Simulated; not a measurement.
# Relaxing an invented Tl₃O structure

Level of theory: DFT PBE, scalar-relativistic, plane waves, PAW. Cutoff 420 eV, Gaussian smearing, Γ-centred meshes. Cell and atoms relax first on a coarse mesh, the cell is then made exact in the group found at 0.06 to 0.08 Å, and last on a converged mesh; the steps can't lower the symmetry of their start. No spin polarisation.

Recipe of this trial structure of Tl₃O: random cell by space group and Wyckoff sites (P3, No. 143). Its size is a rough estimate.

```cif
data_structure
_symmetry_space_group_name_H-M 'P 1'
_symmetry_Int_Tables_number 1
_cell_length_a 5.0143
_cell_length_b 5.0143
_cell_length_c 5.4251
_cell_angle_alpha 90.000
_cell_angle_beta 90.000
_cell_angle_gamma 120.000
_cell_volume 118.13
loop_
_atom_site_label
_atom_site_type_symbol
_atom_site_fract_x
_atom_site_fract_y
_atom_site_fract_z
_atom_site_occupancy
Tl1 Tl 0.68260 0.65598 0.17029 1
Tl2 Tl 0.34402 0.02661 0.17029 1
Tl3 Tl 0.97339 0.31740 0.17029 1
O1 O 0.00000 0.00000 0.28608 1
```

Formation energies are uncorrected and refer to the elements' standard structures at the same level (O₂ as a molecule).

Problem. Describe the relaxed structure.

Solution. The symmetry goes from P3 (No. 143) to P-62m (No. 189). The volume per atom grows by 2.6 %, from 29.5 to 30.3 Å³. The shortest distance goes from 1.78 Å (Tl–O) to 2.25 Å (Tl–O). The end is written in a standard setting, so origin, axes and order of atoms can differ from the start's. Conventional cell: a = 6.272 Å, c = 3.556 Å. Tl is surrounded by 1 O at 2.25 Å; around O lie 3 Tl at 2.25 Å.

```
Tl O
1.0
     6.27194    0.00000    0.00000
    -3.13597    5.43166    0.00000
     0.00000    0.00000    3.55649
Tl O
3 1
Direct
  0.64098 0.64098 0.00000
  0.35902 0.00000 0.00000
  0.00000 0.35902 0.00000
  0.00000 0.00000 0.00000
```

Problem. How does it come out in energy, and is it a metal?

Solution. The energy over the elements is −0.28 eV/atom. The gap on the 6×6×10 mesh of the 4-atom cell is 0 eV (a metal).

The last run used Gaussian smearing of 0.10 eV. These runs have no spin–orbit coupling, which can matter for Tl. An odd number of electrons in the primitive cell allows no gap without spin; a larger cell or a magnetic state could open one. A later test with randomly moved atoms led to a structure 90 meV/atom lower, so this end is a saddle point or a shallow minimum. Another cell of the same search, in P-1, lies 111 meV/atom lower, so this cell isn't the stable form at this level.

Timing: 3 of the runs behind this (PBE cell relaxation; inputs of 4 atoms) needed 1.8 to 3.1 min of wall time each, on one thread of Intel Xeon at 2.7 GHz. Launch command: `dft run input.yaml --threads 1 --pin off --max-ram 2560MiB --backend cpu --events-out ev --progress --plain --runs-dir out`. The hosts were shared, and the program was a development build.
